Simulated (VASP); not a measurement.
# Ag (Fd-3m) in VASP: further runs

The runs below take Ag through single point, with r2SCAN.

Program: VASP 6.6.1. These are calculated values, not measurements. Logs are shortened: lines on timing, memory, paths and dates and some standing lists are left out, and cuts for length are marked.

## Step 1: Starting point

Symmetry: Fd-3m, No. 227, cubic system. The conventional cell has a = 5.414 Å, b = 5.414 Å, c = 5.414 Å, α = 90.00°, β = 90.00°, γ = 90.00°. Around Ag (site symmetry -43m) lie 4 Ag at 2.34 Å.

The cell was built by a generator and needn't be a form met in nature.

## Step 2: Single point, r2SCAN

File POSCAR:

```
Ag
1.0
    0.0000000000      2.7070612243      2.7070612243
    2.7070612243      0.0000000000      2.7070612243
    2.7070612243      2.7070612243      0.0000000000
Ag
2
Direct
    0.5000000000      0.5000000000      0.5000000000
    0.7500000000      0.7500000000      0.7500000000
```

File INCAR.step1:

```
SYSTEM = Ag
ALGO = Normal
EDIFF = 1E-4
ENCUT = 520
GGA = PE
ISMEAR = 0
LASPH = .True.
LCHARG = .False.
LREAL = .False.
LWAVE = .True.
NBANDS = 18
NELM = 100
PREC = Accurate
SIGMA = 0.1
```

File INCAR.step2:

```
SYSTEM = Ag
ALGO = Normal
EDIFF = 1E-6
ENCUT = 520
ISIF = 2
ISMEAR = 0
ISTART = 1
LASPH = .True.
LCHARG = .False.
LMIXTAU = .True.
LREAL = .False.
LWAVE = .False.
METAGGA = R2SCAN
NBANDS = 18
NELM = 100
PREC = Accurate
SIGMA = 0.1
```

File KPOINTS:

```
k-points
0
Gamma
  6 6 6
  0 0 0
```

Potentials or basis: VASP PAW PBE potentials, release 64 (Ag).

Run with:

```sh
cat potpaw_PBE.64/Ag/POTCAR > POTCAR
cp INCAR.step1 INCAR
mpirun -np 1 vasp_std > vasp.out
cp INCAR.step2 INCAR
mpirun -np 1 vasp_std > vasp.out
```

OUTCAR:

```text
SYSTEM = Ag
   EDIFF = 1E-6
   ENCUT = 520
   ISIF = 2
   ISMEAR = 0
   ISTART = 1
   LASPH = .True.
   LREAL = .False.
   METAGGA = R2SCAN
   NELM = 100
   PREC = Accurate

 ion  position               nearest neighbor table
   1  0.500  0.500  0.500-   2 2.34   2 2.34   2 2.34   2 2.34
   2  0.750  0.750  0.750-   1 2.34   1 2.34   1 2.34   1 2.34

  LATTYP: Found a face centered cubic cell.
 ALAT       =     5.4141224486

  Lattice vectors:

 A1 = (   0.0000000000,   2.7070612243,   2.7070612243)
 A2 = (   2.7070612243,   0.0000000000,   2.7070612243)
 A3 = (   2.7070612243,   2.7070612243,   0.0000000000)

Analysis of symmetry for initial positions (statically):
=====================================================================
 Subroutine PRICEL returns:
 Original cell was already a primitive cell.

 Routine SETGRP: Setting up the symmetry group for a
 face centered cubic supercell.

 Subroutine GETGRP returns: Found 48 space group operations
 (whereof 24 operations were pure point group operations)
 out of a pool of 48 trial point group operations.

The static configuration has the point symmetry T_d .
 The point group associated with its full space group is O_h .

Analysis of symmetry for dynamics (positions and initial velocities):
=====================================================================
 Subroutine PRICEL returns:
 Original cell was already a primitive cell.

 Routine SETGRP: Setting up the symmetry group for a
 face centered cubic supercell.

 Subroutine GETGRP returns: Found 48 space group operations
 (whereof 24 operations were pure point group operations)
 out of a pool of 48 trial point group operations.

The dynamic configuration has the point symmetry T_d .
 The point group associated with its full space group is O_h .

 Subroutine INISYM returns: Found 48 space group operations
 (whereof 24 operations are pure point group operations),
 and found     1 'primitive' translations

----------------------------------------------------------------------------------------

                                     Primitive cell

  volume of cell :      39.6757

  direct lattice vectors                    reciprocal lattice vectors
     0.000000000  2.707061224  2.707061224    -0.184702140  0.184702140  0.184702140
     2.707061224  0.000000000  2.707061224     0.184702140 -0.184702140  0.184702140
     2.707061224  2.707061224  0.000000000     0.184702140  0.184702140 -0.184702140

  length of vectors
     3.828362698  3.828362698  3.828362698     0.319913490  0.319913490  0.319913490

  position of ions in fractional coordinates (direct lattice)
     0.500000000  0.500000000  0.500000000
     0.750000000  0.750000000  0.750000000

  ion indices of the primitive-cell ions
   primitive index   ion index
                 1           1
                 2           2

----------------------------------------------------------------------------------------

 KPOINTS: k-points

Automatic generation of k-mesh.
 Grid dimensions read from file:
 generate k-points for:    6    6    6

 Generating k-lattice:

  Cartesian coordinates                     Fractional coordinates (reciprocal lattice)
    -0.030783690  0.030783690  0.030783690     0.166666667  0.000000000  0.000000000
     0.030783690 -0.030783690  0.030783690     0.000000000  0.166666667  0.000000000
     0.030783690  0.030783690 -0.030783690     0.000000000  0.000000000  0.166666667

  Length of vectors
     0.053318915  0.053318915  0.053318915

  Shift w.r.t. Gamma in fractional coordinates (k-lattice)
     0.000000000  0.000000000  0.000000000

 Subroutine IBZKPT returns following result:
 ===========================================

 Found     16 irreducible k-points:

 Following reciprocal coordinates:
            Coordinates               Weight
  0.000000  0.000000  0.000000      1.000000
  0.166667  0.000000  0.000000      8.000000
  0.333333  0.000000  0.000000      8.000000
  0.500000  0.000000  0.000000      4.000000
  0.166667  0.166667  0.000000      6.000000
  0.333333  0.166667  0.000000     24.000000
[... 8 lines left out ...]
 -0.333333  0.333333  0.166667     24.000000
 -0.333333  0.500000  0.166667     12.000000
   k-points           NKPTS =     16   k-points in BZ     NKDIM =     16   number of bands    NBANDS=     18
   number of dos      NEDOS =    301   number of ions     NIONS =      2
   total plane-waves  NPLWV =  21952
   dimension x,y,z NGX =    28 NGY =   28 NGZ =   28
   dimension x,y,z NGXF=    56 NGYF=   56 NGZF=   56
   ions per type =               2
   NGX,Y,Z   is equivalent  to a cutoff of  12.16, 12.16, 12.16 a.u.
   NGXF,Y,Z  is equivalent  to a cutoff of  24.32, 24.32, 24.32 a.u.
 SYSTEM =  Ag
   PREC   = accura    normal or accurate (medium, high low for compatibility)
   ISTART =      1    job   : 0-new  1-cont  2-samecut
   ICHARG =      0    charge: 1-file 2-atom 10-const
   ISPIN  =      1    spin polarized calculation?
   LNONCOLLINEAR =      F non collinear calculations
   LSORBIT =      F    spin-orbit coupling
   LASPH  =      T    aspherical Exc in radial PAW
   ENCUT  =  520.0 eV  38.22 Ry    6.18 a.u.   7.12  7.12  7.12*2*pi/ulx,y,z
   NELM   =    100;   NELMIN=  2; NELMDL=  0     # of ELM steps
   EDIFF  = 0.1E-05   stopping-criterion for ELM
   LREAL  =      F    real-space projection
   EDIFFG = 0.1E-04   stopping-criterion for IOM
   NSW    =      0    number of steps for IOM
   IBRION =     -1    ionic relax: 0-MD 1-quasi-New 2-CG
   NFREE  =      0    steps in history (QN), initial steepest desc. (CG)
   ISIF   =      2    stress and relaxation
   ISYM   =      2    0-nonsym 1-usesym 2-fastsym
   POTIM  = 0.5000    time-step for ionic-motion
   TEBEG  =    0.0;   TEEND  =   0.0 temperature during run
   PSTRESS=    0.0 pullay stress
   NELECT =      22.0000    total number of electrons
   NUPDOWN=      -1.0000    fix difference up-down
   EMIN   =  10.00;   EMAX   =-10.00  energy-range for DOS
   EFERMI =   0.00;   METHOD = LEGACY
   ISMEAR =     0;   SIGMA  =   0.10  broadening in eV -4-tet -1-fermi 0-gaus
   EFERMI_NEDOS =   21; number of points for ismear=-14 and -15
   IALGO  =     38    algorithm
   IMIX   =      4    mixing-type and parameters
     AMIX     =   0.40;   BMIX     =  1.00
     AMIX_MAG =   1.60;   BMIX_MAG =  1.00
[... 50 lines left out ...]
      2      -0.1551      2.00000
      3       0.0503      2.00000
      4       0.3098      2.00000
      5       0.4767      2.00000
      6       0.4767      2.00000
[... 10 lines left out ...]
     17      20.6652      0.00000
     18      20.6652      0.00000

 k-point     3 :       0.3333    0.0000    0.0000
  band No.  band energies     occupation
      1      -0.1318      2.00000
      2      -0.1318      2.00000
      3       0.1232      2.00000
      4       0.5330      2.00000
      5       0.5330      2.00000
      6       0.9971      2.00000
[... 10 lines left out ...]
     17      19.6961      0.00000
     18      20.5909      0.00000

 k-point     4 :       0.5000    0.0000    0.0000
  band No.  band energies     occupation
      1       0.0293      2.00000
      2       0.0293      2.00000
      3       0.1494      2.00000
      4       0.3472      2.00000
      5       0.3472      2.00000
      6       1.0144      2.00000
[... 10 lines left out ...]
     17      19.3302      0.00000
     18      20.5521      0.00000

 k-point     5 :       0.1667    0.1667    0.0000
  band No.  band energies     occupation
      1      -0.3882      2.00000
      2       0.1690      2.00000
      3       0.1690      2.00000
      4       0.2532      2.00000
      5       0.3118      2.00000
      6       0.7890      2.00000
[... 10 lines left out ...]
     17      22.0791      0.00000
     18      22.0791      0.00000

 k-point     6 :       0.3333    0.1667    0.0000
  band No.  band energies     occupation
      1      -0.4585      2.00000
      2       0.0751      2.00000
      3       0.0952      2.00000
      4       0.4984      2.00000
      5       1.0355      2.00000
      6       1.0722      2.00000
[... 10 lines left out ...]
     17      21.8324      0.00000
     18      22.2629      0.00000

 k-point     7 :       0.5000    0.1667    0.0000
  band No.  band energies     occupation
      1      -0.4018      2.00000
      2      -0.0280      2.00000
      3       0.1077      2.00000
      4       0.6697      2.00000
      5       0.8669      2.00000
      6       1.1235      2.00000
[... 10 lines left out ...]
     17      21.3113      0.00000
     18      22.4237      0.00000

 k-point     8 :      -0.3333    0.1667    0.0000
  band No.  band energies     occupation
      1      -0.2836      2.00000
      2      -0.2740      2.00000
      3       0.3244      2.00000
      4       0.4740      2.00000
      5       0.9512      2.00000
      6       1.1666      2.00000
[... 10 lines left out ...]
     17      20.8223      0.00000
     18      23.2005      0.00000

 k-point     9 :      -0.1667    0.1667    0.0000
  band No.  band energies     occupation
      1      -0.3578      2.00000
      2      -0.0418      2.00000
      3       0.1083      2.00000
      4       0.4608      2.00000
      5       0.8319      2.00000
      6       0.8733      2.00000
[... 10 lines left out ...]
     17      20.3240      0.00000
     18      20.5536      0.00000

 k-point    10 :       0.3333    0.3333    0.0000
  band No.  band energies     occupation
      1      -0.5459      2.00000
      2       0.0834      2.00000
      3       0.0835      2.00000
      4       0.6618      2.00000
      5       0.9071      2.00000
      6       1.5138      2.00000
[... 10 lines left out ...]
     17      24.8108      0.00000
     18      24.8108      0.00000

 k-point    11 :       0.5000    0.3333    0.0000
  band No.  band energies     occupation
      1      -0.5206      2.00000
      2      -0.0723      2.00000
      3      -0.0029      2.00000
      4       0.6556      2.00000
      5       1.2690      2.00000
      6       1.6191      2.00000
[... 10 lines left out ...]
     17      24.7079      0.00000
     18      24.8288      0.00000

 k-point    12 :      -0.3333    0.3333    0.0000
  band No.  band energies     occupation
      1      -0.5621      2.00000
      2      -0.1770      2.00000
      3       0.1055      2.00000
      4       1.0833      2.00000
      5       1.0990      2.00000
      6       1.4615      2.00000
[... 10 lines left out ...]
     17      23.4551      0.00000
     18      23.6912      0.00000

 k-point    13 :       0.5000    0.5000    0.0000
  band No.  band energies     occupation
      1      -0.2093      2.00000
      2      -0.2093      2.00000
      3       0.0335      2.00000
      4       0.0335      2.00000
      5       1.8298      2.00000
      6       1.8298      2.00000
[... 10 lines left out ...]
     17      28.6705      0.00000
     18      28.7146      0.00000

 k-point    14 :       0.5000    0.3333    0.1667
  band No.  band energies     occupation
      1      -0.4692      2.00000
      2      -0.2914      2.00000
      3       0.3644      2.00000
      4       0.7136      2.00000
      5       1.0595      2.00000
      6       1.3903      2.00000
[... 10 lines left out ...]
     17      21.2302      0.00000
     18      24.4191      0.00000

 k-point    15 :      -0.3333    0.3333    0.1667
  band No.  band energies     occupation
      1      -0.5074      2.00000
      2      -0.3808      2.00000
      3       0.4310      2.00000
      4       0.9097      2.00000
      5       1.0891      2.00000
      6       1.3519      2.00000
[... 10 lines left out ...]
     17      22.4531      0.00000
     18      22.7416      0.00000

 k-point    16 :      -0.3333    0.5000    0.1667
  band No.  band energies     occupation
      1      -0.4699      2.00000
      2      -0.4699      2.00000
      3       0.5379      2.00000
      4       0.5379      2.00000
      5       1.5763      2.00000
      6       1.5763      2.00000
[... 10 lines left out ...]
     17      23.4668      0.00000
     18      23.4668      0.00000

------------------------ aborting loop because EDIFF is reached ----------------------------------------

  FORCE on cell =-STRESS in cart. coord.  units (eV):
  Direction    XX          YY          ZZ          XY          YZ          ZX
  --------------------------------------------------------------------------------------
  -------------------------------------------------------------------------------------
  Total        9.2888384      9.2888384      9.2888384      0.0000000      0.0000000     -0.0000000
  in kB      375.1006019    375.1006019    375.1006019      0.0000000      0.0000000     -0.0000000
  external PRESSURE =     375.1006019 kB  Pullay stress =       0.0000000 kB

 VOLUME and BASIS-vectors are now :
 -----------------------------------------------------------------------------
  energy-cutoff  :      520.00
  volume of cell :       39.68
      direct lattice vectors                 reciprocal lattice vectors
     0.000000000  2.707061224  2.707061224    -0.184702140  0.184702140  0.184702140
     2.707061224  0.000000000  2.707061224     0.184702140 -0.184702140  0.184702140
     2.707061224  2.707061224  0.000000000     0.184702140  0.184702140 -0.184702140

 POSITION                                       TOTAL-FORCE (eV/Angst)
 -----------------------------------------------------------------------------------
      2.70706      2.70706      2.70706         0.000000      0.000000      0.000000
      4.06059      4.06059      4.06059        -0.000000     -0.000000     -0.000000
 -----------------------------------------------------------------------------------
    total drift:                                0.000000      0.000000      0.000000

  FREE ENERGIE OF THE ION-ELECTRON SYSTEM (eV)
  ---------------------------------------------------
  free  energy   TOTEN  =       -39.5697177088 eV

  energy  without entropy=      -39.5634423618  energy(sigma->0) =      -39.56658004
```

Wall time 25 s (1 thread of Intel Xeon Platinum 8488C (Sapphire Rapids), shared host); peak memory 0.16 GiB.

What came out:

* Free energy: -39.5697 eV
* Pressure: 37.5 GPa
* Band gap on the k mesh: none (metal or under the smearing width)

Caveat: the pressure on the cell as given is tens of GPa; the PAW data sets were made with another functional, which shifts forces and pressure a little.

## Step 3: Single point, r2SCAN

This run uses another cell than the first one: it holds 1 atom, not 2.

File POSCAR:

```
Ag
1.0
    2.6295146812      0.0000000000      0.0000000000
    0.0000000000      2.6295146812      0.0000000000
    0.0000000000      0.0000000000      2.6295146812
Ag
1
Direct
    0.0000000000      0.0000000000      0.0000000000
```

File INCAR.step1:

```
SYSTEM = Ag
PREC = Accurate ; ENCUT = 520
ISMEAR = 0 ; SIGMA = 0.1
LREAL = .False. ; LASPH = .True.
NELM = 100 ; NBANDS = 12
GGA = PE ; ALGO = Normal
EDIFF = 1E-4 ; LWAVE = .True.
LCHARG = .False.
```

File INCAR.step2:

```
SYSTEM = Ag
PREC = Accurate ; ENCUT = 520
EDIFF = 1E-6 ; ISMEAR = 0
SIGMA = 0.1 ; LREAL = .False.
LASPH = .True. ; NELM = 100
ALGO = Normal ; ISIF = 2
LWAVE = .False. ; LCHARG = .False.
METAGGA = R2SCAN ; LMIXTAU = .True.
NBANDS = 12 ; ISTART = 1
```

File KPOINTS:

```
regular mesh
0
Gamma
  6 6 6
  0 0 0
```

Potentials or basis: VASP PAW PBE potentials, release 64 (Ag).

Run with:

```sh
cat potpaw_PBE.64/Ag/POTCAR > POTCAR
cp INCAR.step1 INCAR
mpirun -np 1 vasp_std > vasp.out
cp INCAR.step2 INCAR
mpirun -np 1 vasp_std > vasp.out
```

Run time: 10 s. Hardware: 1 thread of AMD EPYC 9R45 (Zen 5), shared host; peak memory 0.1 GiB.

Results (log left out):

| Property | Result |
| --- | --- |
| Free energy | -20.9615 eV |
| Pressure | 10.8 GPa |
| Band gap on the k mesh | none (metal or under the smearing width) |

Levels at points of the mesh, in eV from the Fermi level:
| k point | band 3 | band 4 | band 5 | band 6 | band 7 | band 8 |
| --- | --- | --- | --- | --- | --- | --- |
| (0.00, 0.00, 0.00) | -6.91 | -3.22 | -3.22 | -3.22 | 15.33 | 15.33 |
| (0.50, 0.00, 0.00) | -4.44 | -4.44 | -3.10 | -0.94 | 2.11 | 18.11 |
| (0.50, 0.50, 0.00) | -4.22 | -4.22 | -2.22 | 4.07 | 4.07 | 8.89 |
| (0.50, 0.50, 0.50) | -6.28 | -2.15 | -2.15 | 9.50 | 9.50 | 9.50 |

Caveat: the k mesh is coarse (spacing up to 0.40 Å⁻¹), so the values aren't converged; the PAW data sets were made with another functional, which shifts forces and pressure a little.

## Step 4: Single point, r2SCAN

This run uses another cell than the first one: it holds 1 atom, not 2.

File POSCAR:

```
Ag
1.0
   -1.4502727338      1.4502727338      2.0534790331
    1.4502727338     -1.4502727338      2.0534790331
    1.4502727338      1.4502727338     -2.0534790331
Ag
1
Direct
    0.0000000000      0.0000000000      0.0000000000
```

File INCAR.step1:

```
PREC     = Accurate       # precision mode
ENCUT    = 520            # plane-wave cutoff, eV
ISMEAR   = 0              # smearing method
SIGMA    = 0.1            # smearing width, eV
LREAL    = F              # projectors in reciprocal space
LASPH    = T              # aspherical terms in the spheres
NELM     = 100            # most SCF steps
NBANDS   = 12             # bands
GGA      = PE             # functional
ALGO     = Normal         # electronic algorithm
EDIFF    = 1E-4           # SCF threshold, eV
LWAVE    = T              # write WAVECAR
LCHARG   = F              # write CHGCAR
```

File INCAR.step2:

```
PREC     = Accurate       # precision mode
ENCUT    = 520            # plane-wave cutoff, eV
EDIFF    = 1E-7           # SCF threshold, eV
ISMEAR   = 0              # smearing method
SIGMA    = 0.1            # smearing width, eV
LREAL    = F              # projectors in reciprocal space
LASPH    = T              # aspherical terms in the spheres
NELM     = 100            # most SCF steps
ALGO     = Normal         # electronic algorithm
ISIF     = 2              # what is computed and relaxed
LWAVE    = F              # write WAVECAR
LCHARG   = T              # write CHGCAR
METAGGA  = R2SCAN         # meta-GGA
LMIXTAU  = T            
LELF     = T              # ELF
LVHAR    = T            
NBANDS   = 12             # bands
ISTART   = 1
```

File KPOINTS:

```
Automatic mesh
0
Gamma
  26 26 26
```

Run with:

```sh
cat potpaw_PBE.64/Ag/POTCAR > POTCAR
cp INCAR.step1 INCAR
mpirun -np 1 vasp_std > vasp.out
cp INCAR.step2 INCAR
mpirun -np 1 vasp_std > vasp.out
```

It took 12 min on 1 thread of AMD EPYC 9R45 (Zen 5), shared host; peak memory 0.34 GiB.

It converged, with:

```
Free energy            : -21.3592 eV
Pressure               : 0.1 GPa
Band gap on the k mesh : none (metal or under the smearing width)
```

Levels at points of the mesh, in eV from the Fermi level:
```csv
k point,band 3,band 4,band 5,band 6,band 7,band 8,band 9,band 10
"(0.00, 0.00, 0.00)",-5.16,-5.16,-4.15,-4.14,16.54,20.18,20.20,20.20
"(0.50, 0.00, 0.00)",-5.19,-3.35,-3.35,-0.37,3.56,15.78,18.38,18.41
"(0.50, 0.50, 0.00)",-3.39,-3.14,-3.13,1.67,6.81,10.98,10.99,17.44
"(0.50, 0.50, 0.50)",-3.39,-3.14,-3.14,1.65,6.78,11.01,11.01,17.46
```

Caveat: the PAW data sets were made with another functional, which shifts forces and pressure a little.

## Step 5: Overview

```tsv
cell	k mesh	mesh quality	gap on the mesh (eV)	pressure (GPa)
Fd-3m, 19.84 Å³/atom	6 × 6 × 6	not flagged	none	37.5
Pm-3m, 18.18 Å³/atom	6 × 6 × 6	coarse	none	10.8
I4/mmm, 17.28 Å³/atom	26 × 26 × 26	not flagged	none	0.1
```

Alike in all rows: task single point; level r2SCAN; potentials or basis VASP PAW PBE potentials, release 64 (Ag); no spin polarisation; cutoff (eV) 520; smearing gaussian 0.1 eV.

Caveats: some runs use coarse meshes; the PAW data sets were made with another functional, which shifts forces and pressure a little; the pressure on the cell as given is tens of GPa (some runs).

Absolute energies hang on the potentials; compare differences alone.
